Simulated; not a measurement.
The elements of this relaxed trial crystal are hidden behind letters.

```
lattice vectors (Å)
   4.2648    0.0000    0.0000
   0.0000    6.1023    0.0000
   0.0000    0.0000   12.8986
fractional positions
X 0.0000 0.0000 0.5000
Z 0.0000 0.0000 0.8290
Z 0.5000 0.5000 0.0000
Z 0.0000 0.0000 0.1710
Z 0.5000 0.5000 0.3352
Z 0.5000 0.5000 0.6648
Q 0.0000 0.5000 0.8317
Q 0.5000 0.0000 0.0000
Q 0.0000 0.5000 0.1683
Q 0.5000 0.0000 0.3452
Q 0.0000 0.5000 0.5000
Q 0.5000 0.0000 0.6548
```

Theory: DFT PBE, scalar-relativistic, plane waves, PAW. Settings of the last relaxation (12-atom cell): 420 eV, 10×6×4 k points, Gaussian smearing of 0.10 eV, no spin polarisation.

- Space group: Pmmm (No. 47)
- Conventional cell: a = 4.265 Å, b = 6.102 Å, c = 12.899 Å
- Volume per atom: 27.97 Å³
- Density: 6.89 g/cm³
- Formation energy: −0.26 eV/atom
- Gap on the 10×6×4 mesh of the 12-atom cell: 0 eV (a metal)

Energies are uncorrected and count from the elements' standard states at the same level.

Question: X is a d-block element of period 4, Z is a d-block element of period 5 and Q is a p-block element of period 5. Which elements are they?

Answer: X = Zn, Z = Cd, Q = Te, so the formula is ZnCd5Te6. Density times volume gives a mean mass of 6.89 × 27.97/1.6605 = 116.1 u per atom, and this set has 116.1 u. Around Zn lie 6 Te at 2.92–3.05 Å; Cd on a site of symmetry mm2 has 6 Te at 3.05–3.10 Å; Te on a site of symmetry mm2 is surrounded by 6 Cd at 3.03–3.05 Å; 5 more sites not described. Other sets within the hints have nearly the same mass, so mass alone doesn't settle it; this one was computed.

These runs have no spin–orbit coupling, which can matter for Te. Symmetry constrained the relaxation, so the result can be a saddle point. Another cell of ZnCd5Te6 relaxed alike, in P-4m2, lies 202 meV/atom lower, so this cell isn't the stable form at this level.

Wall-clock times with 12 atoms in the input, where recorded: PBE single point, 21 s; PBE cell relaxation (3 runs), 98 s to 7.7 min each. They ran on one thread of Intel Xeon 6975P-C (Granite Rapids). Launch command: `dft run input.yaml --threads 1 --pin off --max-ram 2560MiB --backend cpu --events-out ev --progress --plain --runs-dir out`. This isn't a like-for-like benchmark. The hosts were shared, so the times are rough. The program was a development build.
